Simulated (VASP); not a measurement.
In LaS (rock salt type) the La atom of the primitive cell, with all its periodic images, is moved by 0.06 Å along [111].

```yaml
crystal:
  lattice:
    - [0.00000, 2.94000, 2.94000]
    - [2.94000, 0.00000, 2.94000]
    - [2.94000, 2.94000, 0.00000]
  atoms:
    - { symbol: La, position: [0.00589, 0.00589, 0.00589] }
    - { symbol: S, position: [0.50000, 0.50000, 0.50000] }
```
Lattice in Å, positions in fractions of it.

Theory: PBE, plane waves, standard recommended PAW potentials (VASP).

Cutoff 336 eV; orbitals from an earlier step on the same cell; potentials La S; PREC = Accurate; k-mesh 4×4×4 Γ-centred; Fermi–Dirac smearing of 0.1 eV; no spin polarisation; no spin–orbit coupling.

Problem. What force results?

Solution. The force on it along the displacement is -0.3599 eV/Å, a force constant of 6.00 eV/Å².

| atom | Fx (eV/Å) | Fy (eV/Å) | Fz (eV/Å) |
| --- | --- | --- | --- |
| La1 | -0.2078 | -0.2078 | -0.2078 |
| S2 | 0.2078 | 0.2078 | 0.2078 |

The k-mesh is coarse, so these values belong to this mesh and can lie far from the converged ones.

Cost: the VASP run behind this (2 atoms in its input) took 8.2 s (wall time) on one MPI rank (processor not recorded). The command was `vasp_std`. The host was shared with other jobs.
